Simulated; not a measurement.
# Polymorphs of TaGe3Pt2

All numbers below come from DFT PBE, scalar-relativistic, plane waves, PAW. Settings: cutoff 420 eV, Γ-centred meshes spaced at most about 0.3 Å⁻¹, and about 0.25 Å⁻¹ or finer for metals (2π included), Gaussian smearing. No spin polarisation.

Energies over the elements count from the elements' standard structures at the same level, with no fitted energy shifts.

Temperature and zero-point effects are left out. The comparison covers the computed candidates alone. These runs have no spin–orbit coupling, which can matter for Pt and Ta.

Invented guesses were relaxed alike, and ends that match in structure were merged. ΔE counts from the first row. Coordination counts Ge atoms around Pt and Ta (those within 1.25 times the shortest such distance or 1.15 times the sum of covalent radii; a plus sign parts nearer from farther groups). The ends were matched against large subsets of the Crystallography Open Database and the Materials Project, so a missing match doesn't prove that a structure is unreported.

| # | reached from | type and space group | atoms | Å³/atom | coordination | ΔE (meV/atom) | gap on mesh (eV) | in databases |
| --- | --- | --- | --- | --- | --- | --- | --- | --- |
| 1 | a cell proposed by chemical analogy | P-4m2 (No. 115) | 6 | 19.0 | Ta 6, Pt 6 | 0 | 0.00 | no match |
| 2 | a cell proposed by chemical analogy | Pn-3m (No. 224) | 12 | 18.9 | Ta 6, Pt 6 | 69 | 0.00 | no match |
| 3 | Ti2CuSb3 type (P-4m2) | P-4m2 (No. 115) | 6 | 17.1 | Ta 4+4, Pt 7 | 142 | 0.00 | no match |

The lowest: Space group P-4m2 (No. 115), tetragonal, a = 4.365 Å, c = 5.971 Å. Around Ta lie 4 Pt at 2.60 Å and 6 Ge at 2.99–3.09 Å; Ge on its first site is surrounded by 4 Pt at 2.60 Å, 2 Ge at 2.99 Å and 4 Ta at 3.09 Å; Ge on its second site is surrounded by 4 Pt at 2.69 Å, 2 Ta at 2.99 Å and 4 Ge at 3.09 Å; around Ge on its third site lie 4 Pt at 2.69 Å and 6 Ge at 2.99–3.09 Å; Pt has 2 Ta at 2.60 Å and 6 Ge at 2.60–2.69 Å. Its energy over the elements is −0.36 eV/atom. It lies below the elements, which doesn't yet make it stable against other compounds or structures. An observed structure of this formula, if there is one, may be missing.

```
Ta Ge Pt
1.0
     4.36471    0.00000    0.00000
     0.00000    4.36471    0.00000
     0.00000    0.00000    5.97110
Ta Ge Pt
1 3 2
Direct
  0.50000 0.50000 0.00000
  0.00000 0.00000 0.00000
  0.50000 0.50000 0.50000
  0.00000 0.00000 0.50000
  0.50000 0.00000 0.76432
  0.00000 0.50000 0.23568
```

The second: Space group Pn-3m (No. 224), cubic, a = 6.094 Å. Ta is surrounded by 4 Pt at 2.64 Å and 6 Ge at 3.05 Å; Ge has 4 Pt at 2.64 Å, 2 Ta at 3.05 Å and 4 Ge at 3.05 Å; around Pt lie 2 Ta at 2.64 Å and 6 Ge at 2.64 Å. Counting Ge atoms around Pt and Ta, the first and the second both have Ta 6, Pt 6. Cells relaxed within their symmetry can be saddle points.

```
CELL_PARAMETERS angstrom
6.09365 0.00000 0.00000
0.00000 6.09365 0.00000
0.00000 0.00000 6.09365
ATOMIC_POSITIONS crystal
Ta 0.50000 0.50000 0.50000
Ta 0.00000 0.00000 0.00000
Ge 0.00000 0.50000 0.00000
Ge 0.50000 0.00000 0.00000
Ge 0.00000 0.50000 0.50000
Ge 0.00000 0.00000 0.50000
Ge 0.50000 0.00000 0.50000
Ge 0.50000 0.50000 0.00000
Pt 0.75000 0.75000 0.25000
Pt 0.75000 0.25000 0.75000
Pt 0.25000 0.75000 0.75000
Pt 0.25000 0.25000 0.25000
```

Some candidate types were left out of the draw beforehand, so a known form may be missing.
